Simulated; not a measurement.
Input

```yaml
crystal:
  lattice:
    - [0.0, 2.6961220968, 2.6961220968]
    - [2.6961220968, 0.0, 2.6961220968]
    - [2.6961220968, 2.6961220968, 0.0]
  atoms:
    - { symbol: Rh, position: [0.125, 0.125, 0.125] }
    - { symbol: Rh, position: [0.875, 0.875, 0.875] }
hamiltonian:
  xc: lda
  pseudopotentials:
    kind: paw
    paw:
      Rh: "pseudopotentials/Rh.paw"
basis:
  ecutwfc: 420
  fft_grid_basis: typed
kpoints:
  mp_grid: { grid: [17, 17, 17], shift: [0, 0, 0] }
magnetization:
  spin_polarized: false
scf:
  occupations: { method: fermi_dirac, width: 0.1 }
```

Terminal output

```
Warning: the record states the generating functional pbe (its physics header spells it `PBE`), which answers neither for hamiltonian.xc's functional nor for the lda family's — results may be inconsistent (PPs are generated against a specific XC)
Engine: dft, x86_64-unknown-linux-gnu
Pseudopotentials: kind: paw
Pseudopotential: Rh, paw, valence charge 17, recommended cutoff 420 eV (normal) 
Functional definition: SPW92
  exchange = slater_x
  correlation = pw_c
Crystal: 2 atoms, lattice volume = 39.197 Å³
Basis set: ecut = 420 eV, 749 PW (Γ)
Bands: 21, of which v1, the nominal top of the filled ones, is band 17 counted from 1 (16 counted from 0)
Symmetry: 48 space group operations
Space group: Fd-3m (ITA 227), of the structure as read, at distance tolerance 3.4e-5 Å
k-points: 165 of 4913
Non-local potential: Rh, projectors of the file, l = 0: 3, l = 1: 2, l = 2: 2, l = 3: 1
PAW form: soft (Blöchl's): semilocal exchange-correlation on the pseudo side does not see the compensation charge
PAW frozen core: Rh, regenerated for the run's functional, and the local potential with it (the file was generated under x = pbe(κ = 0.804, μ = 0.2195149727645171), c = pbe(β = 0.06672455060314922))
PAW one-centre angular grid: Rh, 590 points (default); XC on 64 Gauss nodes
Initial density: superposition of atomic densities (neutral atoms: chi_scale 0, normalization atom), corrected by the library's trained network
Initial wavefunctions: pseudopotential atomic-orbital guess
Functional: x = slater, c = lda
SCF iter   1: F=—  HF=-12554.697228 eV  |F-HF|=—  |Δ(HF+E_count)|=         —  Δρ=6.95e-3  dr2=7.79e-3  ethr=1.77e-3  ⟨swp⟩=5.8  Hψ=15209  notcnv=0
SCF iter   2: F=—  HF=-12554.698194 eV  |F-HF|=—  |Δ(HF+E_count)|=   9.67e-4  Δρ=2.39e-3  dr2=1.82e-3  ethr=2.29e-5  ⟨swp⟩=2.1  Hψ=6468  notcnv=0
SCF iter   3: F=—  HF=-12554.697748 eV  |F-HF|=—  |Δ(HF+E_count)|=   4.47e-4  Δρ=7.51e-4  dr2=1.03e-4  ethr=5.35e-6  ⟨swp⟩=2.0  Hψ=5053  notcnv=0
SCF iter   4: F=—  HF=-12554.697750 eV  |F-HF|=—  |Δ(HF+E_count)|=   2.52e-6  Δρ=1.81e-4  dr2=1.74e-5  ethr=3.02e-7  ⟨swp⟩=1.0  Hψ=3502  notcnv=0
SCF iter   5: F=—  HF=-12554.697754 eV  |F-HF|=—  |Δ(HF+E_count)|=   3.55e-6  Δρ=5.26e-5  dr2=1.83e-6  ethr=5.11e-8  ⟨swp⟩=1.0  Hψ=3465  notcnv=0
SCF iter   6: F=-12554.697754 eV  HF=-12554.697754 eV  |F-HF|=1.50e-8  |Δ(HF+E_count)|=   4.59e-8  Δρ=1.21e-5  dr2=3.04e-8  ethr=2.94e-10  ⟨swp⟩=1.8  Hψ=9720  notcnv=0
SCF 1 converged in 6 iterations: F = -12554.697754 eV  dr2 = 3.04e-8
SCF converged after 6 iterations
Free energy (F): -12554.697754 eV
Harris-Foulkes:  -12554.697754 eV  (|F-HF|=1.50e-8)
Internal energy: -12554.602139 eV  (E = F + TS)
E sigma→0 (E₀):  -12554.649946 eV
Entropy (-TS):   -0.095615 eV (-47.807 meV/atom)
Fermi energy:    14.204270 eV
--- Per-component energies (eV) ---
  E_band       = -454.065232
  E_kinetic    = 1145.480078
  E_local      = -4581.821472  (includes V_loc(G=0)·N_el)
  E_nonlocal   = 725.409469
  E_hartree    = 1680.010843
  E_xc         = -438.223307
  E_vxc        = -552.388453  (∫ρ·V_xc dr)
  E_paw        = -6929.409757  (= ΣΔE_a)
  E_vpaw       = -550.758281  (= ΣTr[D̂ρ^β])
  E_aug_tail   = 0.001487  (compensation charges beyond the density's cutoff)
  E_ewald      = -4157.294444
  E_core_change = 1.244964  (= ΣΔE_core)
  E_smearing   = -0.095615  (= −TS)
  E_closure    = 0.000000  (closes the sum)
  Σ components = -12554.697754   (vs F -12554.697754, Δ=0.00e0)
```

The run behind this (2 atoms in its input) took 1.6 s (wall time) on 2 threads (processor not recorded). The program was a development build.
